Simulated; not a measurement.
input.yaml

```yaml
crystal:
  lattice:
    - [0.0, 2.5065008843, 2.5065008843]
    - [2.5065008843, 0.0, 2.5065008843]
    - [2.5065008843, 2.5065008843, 0.0]
  atoms:
    - { symbol: Cr, position: [0.125, 0.125, 0.125] }
    - { symbol: Cr, position: [0.875, 0.875, 0.875] }
hamiltonian:
  xc: rpbe
  pseudopotentials:
    kind: paw
    paw:
      Cr: "pseudopotentials/Cr.paw"
basis:
  ecutwfc: 420
  fft_grid_basis: typed
kpoints:
  mp_grid: { grid: [12, 12, 12], shift: [0, 0, 0] }
magnetization:
  spin_polarized: false
scf:
  occupations: { method: fermi_dirac, width: 0.1 }
  lower_state_search: "off"
output:
  stress: true
```

and its output:

```
Engine: dft, aarch64-unknown-linux-gnu
Pseudopotentials: kind: paw
Pseudopotential: Cr, paw, valence charge 14, recommended cutoff 420 eV (normal) 
Functional definition: RPBE
  parameter kappa = 0.804
  parameter beta = 0.06672455060314922
  exchange = rpbe_x(kappa = kappa, mu = beta*pi^2/3)
  correlation = pbe_c(beta = beta)
Crystal: 2 atoms, lattice volume = 31.494 Å³
Basis set: ecut = 420 eV, 609 PW (Γ)
Bands: 18, of which v1, the nominal top of the filled ones, is band 14 counted from 1 (13 counted from 0)
Symmetry: 48 space group operations
Space group: Fd-3m (ITA 227), of the structure as read, at distance tolerance 3.2e-5 Å
k-points: 72 of 1728
Non-local potential: Cr, projectors of the file, l = 0: 3, l = 1: 2, l = 2: 3, l = 3: 1
PAW form: soft (Blöchl's): semilocal exchange-correlation on the pseudo side does not see the compensation charge
PAW frozen core: Cr, regenerated for the run's functional, and the local potential with it (the file was generated under x = pbe(κ = 0.804, μ = 0.2195149727645171), c = pbe(β = 0.06672455060314922))
PAW one-centre angular grid: Cr, 590 points (default); XC on 64 Gauss nodes
Initial density: superposition of atomic densities (neutral atoms: chi_scale 0, normalization atom), corrected by the library's trained network
Initial wavefunctions: pseudopotential atomic-orbital guess
Functional: x = rpbe, c = pbe(β = 0.06672455060314922)
SCF iter   1: F=—  HF=-6760.189309 eV  |F-HF|=—  |Δ(HF+E_count)|=         —  Δρ=8.65e-3  dr2=1.50e-2  ethr=1.77e-3  ⟨swp⟩=3.1  Hψ=4957  notcnv=0
SCF iter   2: F=—  HF=-6760.190180 eV  |F-HF|=—  |Δ(HF+E_count)|=   8.72e-4  Δρ=4.14e-3  dr2=3.03e-3  ethr=5.35e-5  ⟨swp⟩=1.2  Hψ=1934  notcnv=0
SCF iter   3: F=—  HF=-6760.190946 eV  |F-HF|=—  |Δ(HF+E_count)|=   7.65e-4  Δρ=1.22e-3  dr2=3.00e-4  ethr=1.08e-5  ⟨swp⟩=1.3  Hψ=1326  notcnv=0
SCF iter   4: F=—  HF=-6760.191035 eV  |F-HF|=—  |Δ(HF+E_count)|=   8.96e-5  Δρ=3.72e-4  dr2=5.68e-5  ethr=1.07e-6  ⟨swp⟩=2.3  Hψ=1993  notcnv=0
SCF iter   5: F=—  HF=-6760.191036 eV  |F-HF|=—  |Δ(HF+E_count)|=   7.39e-7  Δρ=7.39e-5  dr2=2.28e-6  ethr=2.03e-7  ⟨swp⟩=2.0  Hψ=1638  notcnv=0
SCF iter   6: F=—  HF=-6760.191037 eV  |F-HF|=—  |Δ(HF+E_count)|=   7.68e-7  Δρ=2.12e-5  dr2=1.11e-7  ethr=8.14e-9  ⟨swp⟩=2.0  Hψ=1731  notcnv=0
SCF iter   7: F=-6760.191037 eV  HF=-6760.191037 eV  |F-HF|=1.11e-9  |Δ(HF+E_count)|=   6.44e-8  Δρ=4.38e-6  dr2=4.11e-9  ethr=3.57e-10  ⟨swp⟩=3.5  Hψ=3725  notcnv=0
SCF 1 converged in 7 iterations: F = -6760.191037 eV  dr2 = 4.11e-9
SCF converged after 7 iterations
Free energy (F): -6760.191037 eV
Harris-Foulkes:  -6760.191037 eV  (|F-HF|=1.11e-9)
Internal energy: -6760.063240 eV  (E = F + TS)
E sigma→0 (E₀):  -6760.127138 eV
Entropy (-TS):   -0.127797 eV (-63.899 meV/atom)
Fermi energy:    13.095136 eV
--- Per-component energies (eV) ---
  E_band       = -442.654232
  E_kinetic    = 693.157881
  E_local      = -3349.611559  (includes V_loc(G=0)·N_el)
  E_nonlocal   = 168.390868
  E_hartree    = 1447.589210
  E_xc         = -277.444733
  E_vxc        = -353.181270  (∫ρ·V_xc dr)
  E_paw        = -2409.265500  (= ΣΔE_a)
  E_vpaw       = -496.592873  (= ΣTr[D̂ρ^β])
  E_aug_tail   = 0.000747  (compensation charges beyond the density's cutoff)
  E_ewald      = -3032.778601
  E_core_change = -0.101553  (= ΣΔE_core)
  E_smearing   = -0.127797  (= −TS)
  E_closure    = 0.000000  (closes the sum)
  Σ components = -6760.191037   (vs F -6760.191037, Δ=0.00e0)
--- Stress (GPa, compression-positive) ---
        9.181867       0.000000       0.000000
        0.000000       9.181867      -0.000000
       -0.000000       0.000000       9.181867
  P = ⅓ Tr σ = 9.1819 GPa (91.819 kbar)
```

Timing: the RPBE equation of state behind this (2 atoms in its input) took 0.94 s (wall time) on 2 threads (processor not recorded). The program was a development build.
